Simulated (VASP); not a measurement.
# B2As (P4/mbm) in VASP: notebook

Runs on B2As. Level: PBE. Tasks: single point, relaxation of cell and atoms.

Program: VASP 6.6.1. These are calculated values, not measurements. Logs are shortened: lines on timing, memory, paths and dates and some standing lists are left out, and cuts for length are marked.

### Step 1. The structure

The structure is tetragonal, space group P4/mbm (No. 127). The conventional cell has a = 5.300 Å, b = 5.300 Å, c = 2.615 Å, α = 90.00°, β = 90.00°, γ = 90.00°. B (site symmetry m2m) is surrounded by 1 B at 1.61 Å. Around As (site symmetry 4/m) lie 4 B at 2.16 Å.

The cell was built by a generator and needn't be a form met in nature.

### Step 2. Single point, PBE

Input file INCAR:

```
  PREC = Accurate
  ENCUT = 520
  EDIFF = 1E-6
  ISMEAR = 0
  SIGMA = 0.1
  LREAL = F
  LASPH = T
  NELM = 80
  ALGO = Normal
  ISIF = 2
  LWAVE = F
  LCHARG = T
  GGA = PE
  LELF = T
  LVHAR = T
  NBANDS = 20
```

Input file KPOINTS:

```
Automatic mesh
0
Gamma
  4 4 8
```

Input file POSCAR:

```
B2As
1.0
    5.2998338532      0.0000000000      0.0000000000
    0.0000000000      5.2998338532      0.0000000000
    0.0000000000      0.0000000000      2.6152994192
B As
4 2
Direct
    0.1077362066      0.3922637934      0.0000000000
    0.3922637934      0.8922637934      0.0000000000
    0.8922637934      0.6077362066      0.0000000000
    0.6077362066      0.1077362066      0.0000000000
    0.0000000000      0.0000000000      0.0000000000
    0.5000000000      0.5000000000      0.0000000000
```

Potentials or basis: VASP PAW PBE potentials, release 64 (B, As).

The run is started by

```sh
cat potpaw_PBE.64/B/POTCAR potpaw_PBE.64/As/POTCAR > POTCAR
mpirun -np 1 vasp_std > vasp.out
```

OUTCAR:

```text
PREC = Accurate
   ENCUT = 520
   EDIFF = 1E-6
   ISMEAR = 0
   LREAL = F
   LASPH = T
   NELM = 80
   ISIF = 2
   GGA = PE

 ion  position               nearest neighbor table
   1  0.108  0.392  0.000-   3 1.61   5 2.16   6 2.16
   2  0.392  0.892  0.000-   4 1.61   5 2.16   6 2.16
   3  0.892  0.608  0.000-   1 1.61   5 2.16   6 2.16
   4  0.608  0.108  0.000-   2 1.61   5 2.16   6 2.16
   5  0.000  0.000  0.000-   1 2.16   2 2.16   3 2.16   4 2.16
   6  0.500  0.500  0.000-   1 2.16   2 2.16   3 2.16   4 2.16

  LATTYP: Found a simple tetragonal cell.
 ALAT       =     5.2998338532
 C/A-ratio  =     0.4934681901

  Lattice vectors:

 A1 = (   5.2998338532,   0.0000000000,   0.0000000000)
 A2 = (   0.0000000000,   5.2998338532,   0.0000000000)
 A3 = (   0.0000000000,   0.0000000000,   2.6152994192)

Analysis of symmetry for initial positions (statically):
=====================================================================
 Subroutine PRICEL returns:
 Original cell was already a primitive cell.

 Routine SETGRP: Setting up the symmetry group for a
 simple tetragonal supercell.

 Subroutine GETGRP returns: Found 16 space group operations
 (whereof  8 operations were pure point group operations)
 out of a pool of 16 trial point group operations.

The static configuration has the point symmetry C_4h.
 The point group associated with its full space group is D_4h.

Analysis of symmetry for dynamics (positions and initial velocities):
=====================================================================
 Subroutine PRICEL returns:
 Original cell was already a primitive cell.

 Routine SETGRP: Setting up the symmetry group for a
 simple tetragonal supercell.

 Subroutine GETGRP returns: Found 16 space group operations
 (whereof  8 operations were pure point group operations)
 out of a pool of 16 trial point group operations.

The dynamic configuration has the point symmetry C_4h.
 The point group associated with its full space group is D_4h.

 Subroutine INISYM returns: Found 16 space group operations
 (whereof  8 operations are pure point group operations),
 and found     1 'primitive' translations

----------------------------------------------------------------------------------------

                                     Primitive cell

  volume of cell :      73.4592

  direct lattice vectors                    reciprocal lattice vectors
     5.299833853  0.000000000  0.000000000     0.188685160  0.000000000  0.000000000
     0.000000000  5.299833853  0.000000000     0.000000000  0.188685160  0.000000000
     0.000000000  0.000000000  2.615299419     0.000000000  0.000000000  0.382365397

  length of vectors
     5.299833853  5.299833853  2.615299419     0.188685160  0.188685160  0.382365397

  position of ions in fractional coordinates (direct lattice)
     0.107736207  0.392263793  0.000000000
     0.392263793  0.892263793  0.000000000
     0.892263793  0.607736207  0.000000000
     0.607736207  0.107736207  0.000000000
     0.000000000  0.000000000  0.000000000
     0.500000000  0.500000000  0.000000000

  ion indices of the primitive-cell ions
   primitive index   ion index
                 1           1
                 2           2
                 3           3
                 4           4
                 5           5
                 6           6

----------------------------------------------------------------------------------------

 KPOINTS: Automatic mesh

Automatic generation of k-mesh.
 Grid dimensions read from file:
 generate k-points for:    4    4    8

 Generating k-lattice:

  Cartesian coordinates                     Fractional coordinates (reciprocal lattice)
     0.047171290  0.000000000  0.000000000     0.250000000  0.000000000  0.000000000
     0.000000000  0.047171290  0.000000000     0.000000000  0.250000000  0.000000000
     0.000000000  0.000000000  0.047795675     0.000000000  0.000000000  0.125000000

  Length of vectors
     0.047171290  0.047171290  0.047795675

  Shift w.r.t. Gamma in fractional coordinates (k-lattice)
     0.000000000  0.000000000  0.000000000

 Subroutine IBZKPT returns following result:
 ===========================================

 Found     30 irreducible k-points:

 Following reciprocal coordinates:
            Coordinates               Weight
  0.000000  0.000000  0.000000      1.000000
  0.250000  0.000000  0.000000      4.000000
  0.500000  0.000000  0.000000      2.000000
  0.250000  0.250000  0.000000      4.000000
  0.500000  0.250000  0.000000      4.000000
  0.500000  0.500000  0.000000      1.000000
[... 16 lines left out ...]
  0.500000  0.250000  0.375000      8.000000
  0.500000  0.500000  0.375000      2.000000
 [... further k-points ...]
   k-points           NKPTS =     30   k-points in BZ     NKDIM =     30   number of bands    NBANDS=     20
   number of dos      NEDOS =    301   number of ions     NIONS =      6
   total plane-waves  NPLWV =  32000
[... 33 lines left out ...]
   IMIX   =      4    mixing-type and parameters
     AMIX     =   0.40;   BMIX     =  1.00
     AMIX_MAG =   1.60;   BMIX_MAG =  1.00
  volume/ion in A,a.u.               =      12.24        82.62
  Fermi-wavevector in a.u.,A,eV,Ry     =   1.095302  2.069820 16.322715  1.199686
  Thomas-Fermi vector in A             =   2.231623
   LORBIT       =      0    0 simple, 1 ext, 2 COOP (PROOUT), +10 PAW based schemes
   GGA     = PE    functional components
   LHFCALC =     F    Hartree Fock is set to
   AEXX    =    0.0000 exact exchange contribution
   IVDW    =     0    specifies the selected vdW correction
   LEPSILON=     F    determine dielectric tensor
   LRPA    =     F    only Hartree local field effects (RPA)
 non-spin polarized calculation
 Gauss-broadening in eV      SIGMA  =   0.10
  energy-cutoff  :      520.00
  volume of cell :       73.46
 maximum number of plane-waves:      1996
 NGX is ok and might be reduce to    40
   NGX = 19   NGY = 19   NGZ =  9

 number of electron      22.0000001 magnetization

 Free energy of the ion-electron system (eV)
  ---------------------------------------------------
  ext. energy  EPLUGINS =         0.00000000
  ---------------------------------------------------
  free energy    TOTEN  =       -29.97487671 eV

  energy without entropy =      -29.97030154  energy(sigma->0) =      -29.97258912

 E-fermi :   5.7576     XC(G=0): -10.7604

 val. band max:        5.5503405939   @ k =   0.5000   0.5000   0.1250
 cond. band min:       5.7676981365   @ k =   0.5000   0.0000   0.2500
 fundamental gap:      0.2173575426
 Fermi energy:         5.7575843086

 k-point     1 :       0.0000    0.0000    0.0000
  band No.  band energies     occupation
      1      -9.5062      2.00000
      2      -7.3805      2.00000
      3      -3.3921      2.00000
      4      -2.8925      2.00000
      5      -2.8925      2.00000
      6      -1.3149      2.00000
[... 12 lines left out ...]
     19      13.6504      0.00000
     20      13.9825      0.00000

 k-point     2 :       0.2500    0.0000    0.0000
  band No.  band energies     occupation
      1      -9.2685      2.00000
      2      -7.7787      2.00000
      3      -4.0326      2.00000
      4      -2.6740      2.00000
      5      -2.4229      2.00000
      6      -1.1781      2.00000
[... 12 lines left out ...]
     19      13.1057      0.00000
     20      13.6097      0.00000

 k-point     3 :       0.5000    0.0000    0.0000
  band No.  band energies     occupation
      1      -8.6084      2.00000
      2      -8.6084      2.00000
      3      -3.6535      2.00000
      4      -3.6535      2.00000
      5      -1.8153      2.00000
      6      -1.8153      2.00000
[... 12 lines left out ...]
     19      13.0489      0.00000
     20      13.0489      0.00000

 k-point     4 :       0.2500    0.2500    0.0000
  band No.  band energies     occupation
      1      -9.0511      2.00000
      2      -7.9378      2.00000
      3      -4.7532      2.00000
      4      -3.5994      2.00000
      5      -1.1935      2.00000
      6      -0.5882      2.00000
[... 429 lines left out ...]
 k-point    23 :       0.5000    0.2500    0.3750
  band No.  band energies     occupation
      1      -5.9918      2.00000
      2      -5.9918      2.00000
      3      -2.4791      2.00000
      4      -2.4791      2.00000
      5       0.9760      2.00000
      6       0.9760      2.00000
[... 12 lines left out ...]
     19      13.4634      0.00000
     20      13.4634      0.00000

 k-point    24 :       0.5000    0.5000    0.3750
  band No.  band energies     occupation
      1      -5.8380      2.00000
      2      -5.8380      2.00000
      3      -3.0982      2.00000
      4      -3.0982      2.00000
      5       1.2917      2.00000
      6       1.2917      2.00000
[... 12 lines left out ...]
     19      14.0366      0.00000
     20      14.0366      0.00000

 [... further k-points ...]
[... 5 lines left out ...]
  --------------------------------------------------------------------------------------
  -------------------------------------------------------------------------------------
  Total        0.1097120      0.1097120      0.0792832      0.0000000      0.0000000      0.0000000
  in kB        2.3928677      2.3928677      1.7292014      0.0000000      0.0000000      0.0000000
  external PRESSURE =       2.1716456 kB  Pullay stress =       0.0000000 kB

 VOLUME and BASIS-vectors are now :
 -----------------------------------------------------------------------------
  energy-cutoff  :      520.00
  volume of cell :       73.46
      direct lattice vectors                 reciprocal lattice vectors
     5.299833853  0.000000000  0.000000000     0.188685160  0.000000000  0.000000000
     0.000000000  5.299833853  0.000000000     0.000000000  0.188685160  0.000000000
     0.000000000  0.000000000  2.615299419     0.000000000  0.000000000  0.382365397

 POSITION                                       TOTAL-FORCE (eV/Angst)
 -----------------------------------------------------------------------------------
      0.57098      2.07893      0.00000        -0.022854      0.022854     -0.000000
      2.07893      4.72885      0.00000         0.022854      0.022854      0.000000
      4.72885      3.22090      0.00000         0.022854     -0.022854      0.000000
      3.22090      0.57098      0.00000        -0.022854     -0.022854     -0.000000
      0.00000      0.00000      0.00000         0.000000      0.000000     -0.000000
      2.64992      2.64992      0.00000         0.000000      0.000000     -0.000000
 -----------------------------------------------------------------------------------
    total drift:                               -0.000000      0.000000     -0.000000

  FREE ENERGIE OF THE ION-ELECTRON SYSTEM (eV)
  ---------------------------------------------------
  free  energy   TOTEN  =       -29.9748767052 eV

  energy  without entropy=      -29.9703015355  energy(sigma->0) =      -29.97258912
```

Wall time 46 s (1 thread of Intel Xeon Platinum 8375C at 2.90GHz (Ice Lake), shared host); peak memory 0.19 GiB.

Results:

```yaml
Free_energy: -29.9749 eV
Pressure: 0.2 GPa
Largest_force: 0.032 eV/Å
Band_gap_on_the_k_mesh: none (metal or under the smearing width)
```

Forces on the atoms (eV/Å):
```
B   -0.023  0.023  0.000
B    0.023  0.023  0.000
B    0.023 -0.023  0.000
B   -0.023 -0.023  0.000
As   0.000  0.000  0.000
As   0.000  0.000  0.000
```

Levels at points of the mesh, in eV from the Fermi level:
```csv
k point,band 8,band 9,band 10,band 11,band 12,band 13,band 14,band 15,band 16,band 17
"(0.00, 0.00, 0.00)",-5.45,-2.51,1.97,2.70,2.84,4.67,5.73,5.73,6.36,6.85
"(0.50, 0.00, 0.00)",-4.22,-0.82,-0.82,2.32,2.32,3.64,3.64,6.17,6.17,6.58
"(0.50, 0.50, 0.00)",-3.92,-2.44,-2.44,-0.36,-0.36,4.17,4.17,5.35,5.35,7.17
"(0.00, 0.00, 0.50)",-4.38,-3.14,-3.14,-3.05,-0.67,-0.54,-0.54,-0.27,4.32,4.91
"(0.50, 0.00, 0.50)",-4.96,-2.72,-2.72,-2.16,-2.16,0.63,0.63,1.20,1.20,5.47
"(0.50, 0.50, 0.50)",-4.20,-2.16,-2.16,-1.91,-1.91,0.28,0.28,2.51,2.51,2.71
```

### Step 3. Relaxation of cell and atoms, PBE

This run uses another cell than the first one, of 10.14 Å³/atom, 0.828 times its volume.

Input file INCAR:

```
SYSTEM = B2As
  PREC = Accurate
  ENCUT = 600
  EDIFF = 1E-7
  ISMEAR = 0
  SIGMA = 0.1
  LREAL = .FALSE.
  LASPH = .TRUE.
  NELM = 60
  ALGO = Normal
  ISIF = 3
  LWAVE = .FALSE.
  LCHARG = .FALSE.
  GGA = PE
  IBRION = 2
  NSW = 90
  EDIFFG = -0.04
```

Input file KPOINTS:

```
regular mesh
0
G
  4 4 8
  0 0 0
```

Input file POSCAR:

```
B2As
1.0
    5.4946875800      0.0000000000      0.0000000000
    0.0000000000      5.4946875800      0.0000000000
    0.0000000000      0.0000000000      2.0148167400
B As
4 2
Direct
    0.1767953900      0.3232046100      0.0000000000
    0.3232046100      0.8232046100      0.0000000000
    0.8232046100      0.6767953900      0.0000000000
    0.6767953900      0.1767953900      0.0000000000
    0.0000000000      0.0000000000      0.0000000000
    0.5000000000      0.5000000000      0.0000000000
```

Potentials or basis: VASP PAW PBE potentials, release 64 (B, As).

The run is started by

```sh
cat potpaw_PBE.64/B/POTCAR potpaw_PBE.64/As/POTCAR > POTCAR
mpirun -np 1 vasp_std > vasp.out
```

It took 18 min on 1 thread of Intel Xeon Platinum 8375C at 2.90GHz (Ice Lake), shared host; peak memory 0.21 GiB.

Results (log left out):

| Quantity | Value |
| --- | --- |
| Free energy | -29.9742 eV |
| Relaxed volume | 12.26 Å³/atom |
| Relaxed cell | a = 5.300 Å, b = 5.300 Å, c = 2.619 Å, α = 90.00°, β = 90.00°, γ = 90.00° |
| Space group after relaxing (to 0.05 Å) | P4/mbm (No. 127) |
| Energy gained by relaxing | 1213.8 meV/atom |
| Ionic steps | 32 |
| Pressure after relaxing | 0.1 GPa |
| Largest force after relaxing | 0.004 eV/Å |

Forces on the atoms (eV/Å):
```
B    0.003 -0.003  0.000
B   -0.003 -0.003  0.000
B   -0.003  0.003  0.000
B    0.003  0.003  0.000
As   0.000  0.000  0.000
As   0.000  0.000  0.000
```

Stress tensor (GPa, compression positive):
```
 0.30  0.00  0.00
 0.00  0.30  0.00
 0.00  0.00 -0.18
```

The path:
```csv
step,energy change (eV),largest force (eV/Å),pressure (GPa),volume (Å³)
1,0.0000,1.6392,55.42,60.83
2,-1.7736,0.3709,-13.95,96.66
3,-2.7453,0.8683,-0.47,78.13
4,-2.8872,0.8799,-1.59,78.11
5,-3.2979,0.9120,-4.36,78.02
6,-3.9009,1.1002,-5.07,77.75
7,5.0604,23.0846,53.16,76.81
8,-3.9769,1.1357,-4.99,77.74
9,-3.5298,0.7807,8.32,77.34
10,-4.0461,1.0796,-4.04,77.68
11,-4.0643,0.8705,-2.15,77.59
12,-4.0797,0.8408,-2.01,77.58
13,-4.1224,0.7537,-1.53,77.55
14,-4.1904,0.5768,-0.30,77.49
15,-4.2412,0.1564,3.51,77.36
16,-4.2456,0.2510,2.00,77.40
17,-4.3504,0.1742,1.84,77.42
18,-4.6396,0.1228,1.61,77.48
19,-5.0351,1.3670,1.89,77.57
20,-4.6439,6.6334,6.76,77.62
21,-5.1178,2.3034,2.52,77.60
22,-5.2905,1.9696,1.13,77.74
23,-5.7114,1.1644,-2.38,78.14
24,-6.2088,0.1784,-7.75,78.83
25,-6.5028,1.6921,-12.17,79.82
26,-6.9934,1.4802,-7.65,76.78
27,-7.1331,1.4465,-3.88,74.95
28,-6.9900,1.1216,7.21,71.23
29,-7.1489,1.3927,-1.34,73.95
30,-7.1497,1.4057,-1.90,74.16
31,-7.2557,0.6835,-0.89,73.82
32,-7.2825,0.0045,0.14,73.56
```

Final structure:
```
B As
1.0
     5.30020    0.00000    0.00000
     0.00000    5.30020    0.00000
     0.00000    0.00000    2.61869
B As
4 2
Cartesian
  0.5703 2.0798 0.0000
  2.0798 4.7299 0.0000
  4.7299 3.2204 0.0000
  3.2204 0.5703 0.0000
  0.0000 0.0000 0.0000
  2.6501 2.6501 0.0000
```

Levels at points of the mesh, in eV from the Fermi level:
```csv
k point,band 9,band 10,band 11,band 12,band 13,band 14,band 15
"(0.00, 0.00, 0.00)",-2.50,1.97,2.66,2.85,4.64,5.73,6.31
"(0.50, 0.00, 0.00)",-0.82,-0.82,2.33,2.33,3.61,3.61,6.18
"(0.50, 0.50, 0.00)",-2.43,-2.43,-0.36,-0.36,4.14,4.14,5.32
"(0.00, 0.00, 0.50)",-3.15,-3.15,-3.05,-0.67,-0.53,-0.53,-0.27
"(0.50, 0.00, 0.50)",-2.71,-2.71,-2.17,-2.17,0.64,0.64,1.19
"(0.50, 0.50, 0.50)",-2.17,-2.17,-1.91,-1.91,0.27,0.27,2.53
```

Caveat: the k mesh is coarse (spacing up to 0.39 Å⁻¹), so the values aren't converged; the volume moved by over 15 % at a fixed basis, so the end points are rough; the bands computed are all filled at some k points, so no gap is given.

### Step 4. Single point, PBE

This run uses another cell than the first one, of 10.14 Å³/atom, 0.828 times its volume.

Input file INCAR:

```
  PREC = Accurate
  ENCUT = 520
  EDIFF = 1E-6
  ISMEAR = 0
  SIGMA = 0.1
  LREAL = False
  LASPH = True
  NELM = 60
  ALGO = Normal
  ISIF = 2
  LWAVE = False
  LCHARG = False
  GGA = PE
  NBANDS = 20
```

Input file KPOINTS:

```
regular mesh
0
Gamma
  4 4 8
```

POSCAR is that of step 3.

The run is started by

```sh
cat potpaw_PBE.64/B/POTCAR potpaw_PBE.64/As/POTCAR > POTCAR
mpirun -np 1 vasp_std > vasp.out
```

It took 46 s on 1 thread of Intel Xeon Platinum 8375C at 2.90GHz (Ice Lake), shared host; peak memory 0.18 GiB.

Results (log left out):

| Property | Result |
| --- | --- |
| Free energy | -22.6886 eV |
| Pressure | 55.4 GPa |
| Largest force | 1.640 eV/Å |
| Band gap on the k mesh | none (metal or under the smearing width) |

Forces in eV/Å, atoms in the order of the input:
```
B   -1.159  1.159  0.000
B    1.159  1.159  0.000
B    1.159 -1.159  0.000
B   -1.159 -1.159  0.000
As   0.000  0.000  0.000
As   0.000  0.000  0.000
```

Stress tensor (GPa, compression positive):
```
38.34  0.00  0.00
 0.00 38.34  0.00
 0.00  0.00 89.60
```

Levels at points of the mesh, in eV from the Fermi level:
```tsv
k point	band 9	band 10	band 11	band 12	band 13	band 14	band 15	band 16
(0.00, 0.00, 0.00)	-5.11	-0.16	1.62	1.62	1.80	3.89	4.88	4.88
(0.50, 0.00, 0.00)	-2.13	-2.13	-1.55	-1.55	2.19	2.19	6.18	6.18
(0.50, 0.50, 0.00)	-2.69	-2.69	-1.07	-1.07	1.98	1.98	4.82	4.82
(0.00, 0.00, 0.50)	-2.85	-2.18	-2.18	-1.32	0.07	1.47	3.07	4.31
(0.50, 0.00, 0.50)	-3.28	-3.28	-2.64	-2.64	2.02	2.02	3.63	3.63
(0.50, 0.50, 0.50)	-1.96	-1.96	-1.44	-1.44	2.65	2.65	3.44	3.44
```

Caveat: the k mesh is coarse (spacing up to 0.39 Å⁻¹), so the values aren't converged; the pressure on the cell as given is tens of GPa; forces of over 1 eV/Å show positions far from the minimum, so gaps and moduli don't describe the material at rest.

### Step 5. The runs side by side

| task | cell | cutoff (eV) | mesh quality | gap on the mesh (eV) | pressure (GPa) | largest force (eV/Å) |
| --- | --- | --- | --- | --- | --- | --- |
| single point | P4/mbm, 12.24 Å³/atom | 520 | not flagged | none | 0.2 | 0.03 |
| relaxation of cell and atoms | relaxed | 600 | coarse | - | 0.1 | - |
| single point | P4/mbm, 10.14 Å³/atom | 520 | coarse | none | 55.4 | 1.64 |

Alike in all rows: level PBE; potentials or basis VASP PAW PBE potentials, release 64 (B, As); no spin polarisation; k mesh 4 × 4 × 8; smearing gaussian 0.1 eV.

Caveats: some runs use coarse meshes; the volume moved by over 15 % at a fixed basis, so the end points are rough (some runs); the bands computed are all filled at some k points, so no gap is given (some runs); the pressure on the cell as given is tens of GPa (some runs); forces of over 1 eV/Å show positions far from the minimum, so gaps and moduli don't describe the material at rest (some runs).

Absolute energies hang on the potentials; compare differences alone.
